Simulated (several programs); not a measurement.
# What each method gives for BN (honeycomb monolayer)

BN (honeycomb monolayer), relaxed with r2SCAN in the unnamed code, was computed with several methods. The sheet's in-plane cell has a = 2.500 Å, b = 2.500 Å (γ = 120.0°), and its outermost atoms lie 0.00 Å apart along the normal. Around B lie 3 N at 1.44 Å; around N lie 3 B at 1.44 Å. Note: simulated data, non-magnetic, for a generated structure that need not be the stable one.

```xyz
2
Lattice="2.5001 0.0000 0.0000 -1.2500 2.1651 0.0000 0.0000 0.0000 24.6000" Properties=species:S:1:pos:R:3 pbc="T T F"
B     0.0000    1.4434    8.2000
N     1.2500    0.7217    8.2000
```
Periodic in the plane only; c spans the vacuum.

Gaps and times are for a single point on this cell. Times are rough, from shared hosts (AMD EPYC 7R13 Processor; Arm Neoverse V1; NVIDIA H100 80GB HBM3), and each method has its own mesh and cell size. PM6 (MOPAC), PM7 (MOPAC), GFN1-xTB (tblite), GFN2-xTB (tblite) treat a cluster of cells at its zone centre, which samples few k points: where these miss a band edge, the gap comes out too large for that reason alone. Gaps from k meshes are read at a limited set of points (mesh, symmetry points, PBE's band edges), so each method's own least gap may be somewhat smaller. Force fields have no electrons; where one was fitted to this phase, its volume and modulus reflect the fit. xTB and the PM methods were fitted mostly to molecules, and can miss a solid's gap by electronvolts. Minimal bases can be far off for gaps. Times of the plane-wave ladder aren't listed, since it ran on unlike processors and cards. GLLB-SC's gap includes the derivative discontinuity. d marks a direct gap, i an indirect one (no mark: not told apart), a dash a value that wasn't computed or didn't pass its checks.

| method | kind | gap (eV) | atoms computed | processor time |
| --- | --- | --- | --- | --- |
| BNC.tersoff (LAMMPS) | force field | – | 2 | – |
| BN.extep (LAMMPS) | force field | – | 2 | – |
| PM6 (MOPAC) | semi-empirical | 10.12 | cluster | – |
| PM7 (MOPAC) | semi-empirical | 8.95 | cluster | – |
| GFN1-xTB (tblite) | tight binding | 5.33 | cluster | – |
| light PBE (260 eV and a coarse mesh) | light plane-wave | 4.64 i | 2 | 1.1 s |
| GFN2-xTB (tblite) | tight binding | 4.88 | cluster | – |
| LDA | semilocal | 4.58 d | 2 | – |
| PBE/single zeta (GPAW) | small basis | 4.41 d | 2 | – |
| PBE | semilocal | 4.68 i | 2 | – |
| r2SCAN | semilocal | 5.27 i | 2 | – |
| GLLB-SC (GPAW) | model potential | 7.77 | 2 | – |
| Hartree-Fock | exact exchange | 9.86 i | 2 | – |
| r2SCAN0 | hybrid | 6.70 i | 2 | – |
| PBE0 | hybrid | 6.33 i | 2 | – |
| HSE06 | hybrid | 5.67 i | 2 | – |

Against HSE06 (5.67 eV) and with closed or daggered gaps left aside, the nearest gap at the points sampled is that of GFN1-xTB (tblite) (-0.34 eV) and the farthest that of PM6 (MOPAC) (+4.45 eV). HSE06 is only a yardstick of convenience: for gaps this wide it usually falls short of measured ones, so a larger value can be the better one.
